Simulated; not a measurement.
Relaxed sheet of PdSeS (a trial structure of the 1T type):

```
CELL_PARAMETERS angstrom
3.59500 0.00000 0.00000
-1.79750 3.11336 0.00000
0.00000 0.00000 32.00000
ATOMIC_POSITIONS crystal
Pd 0.00000 0.00000 0.50146
S 0.33333 0.66667 0.53984
Se 0.66667 0.33333 0.45870
```

The calculation used DFT PBE+D3(BJ), scalar-relativistic, plane waves, PAW. Plane waves to 420 eV, a k mesh through Γ of 9×9×1 on the computed 3-atom cell and Gaussian smearing (0.02 eV); no spin polarisation. The sheet is isolated along c (Coulomb cut-off).

Atoms relax at each strain; stress is positive in compression. Unstrained: gap 0.90 eV, thickness 2.597 Å.

Q: Which strain in the plane gives ΔE (meV/cell) = 8.5, σxx (N/m) = -1.20, σyy (N/m) = -0.34?

A: Strain along x (y held) of +2 %. Stress that grows in proportion gives ΔE = ½σεA, with A = 11.19 Å² unstrained, so ε is about +2.0 %; negative stress means stretching. The gap is then 0.88 eV.

An odd mesh misses points on the zone edge, so a gap read on it can be too wide.

Wall time of the runs with 3 atoms in the input, where recorded: PBE+D3(BJ) cell relaxation, 51 s; PBE+D3(BJ) relaxation (3 runs), 89 s to 1.9 min each. They ran on one thread (processor not recorded). The times give a sense of scale, and aren't a controlled comparison. The program was a development build.
